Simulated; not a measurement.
## Band structure of LuSb

```yaml
crystal:
  lattice:
    - [0.00000, 3.04640, 3.04640]
    - [3.04640, 0.00000, 3.04640]
    - [3.04640, 3.04640, 0.00000]
  atoms:
    - { symbol: Lu, position: [0.00000, 0.00000, 0.00000] }
    - { symbol: Sb, position: [0.50000, 0.50000, 0.50000] }
```

Atom numbers follow the list: Lu1, Sb2.

The cell was built from the rocksalt type and relaxed in the same program, and has space group Fm-3m; it needn't be a known or the stable phase.

Spin–orbit coupling is left out, though it moves levels of the heavy atoms by tenths of an eV or more.

Computed with DFT, r2SCAN, all-electron LAPW, scalar-relativistic.

Numerical set-up: a Γ-centred 9×9×9 k mesh, Fermi–Dirac smearing of 0.05 eV, basis error target 0.5 meV/atom, no spin polarisation.

Points in fractions of the reciprocal vectors of this cell: Γ (0, 0, 0), X (0.5, 0, 0.5), U (0.625, 0.25, 0.625), K (0.375, 0.375, 0.75), L (0.5, 0.5, 0.5), W (0.5, 0.25, 0.75). The path joins them by straight lines in the order Γ–X–U–K–Γ–L–W–X; legs that retrace an earlier one aren't tabulated. Energies are in eV from the Fermi level.

(1) List the levels at L between -8 and 1.5 eV.

(2) List the levels at X between -8 and 1.5 eV.

(3) List the levels at W between -8 and 1.5 eV.

(4) What is the band gap?

Answers

(1) -5.59 (×3), -5.58 (×2), -5.57, -5.56, -5.07, -2.02 (×2).

(2) -5.61 (×2), -5.59, -5.59 (×4), -3.59, -1.13 (×2), -0.31.

(3) -5.60, -5.60 (×2), -5.59 (×3), -5.57, -2.96 (×2), -2.85.

(4) none: bands cross the Fermi level, a metal.

Time and hardware: the run behind this (2 atoms in its input) took 43 s of wall time on one thread (processor not recorded). The program was a development build.
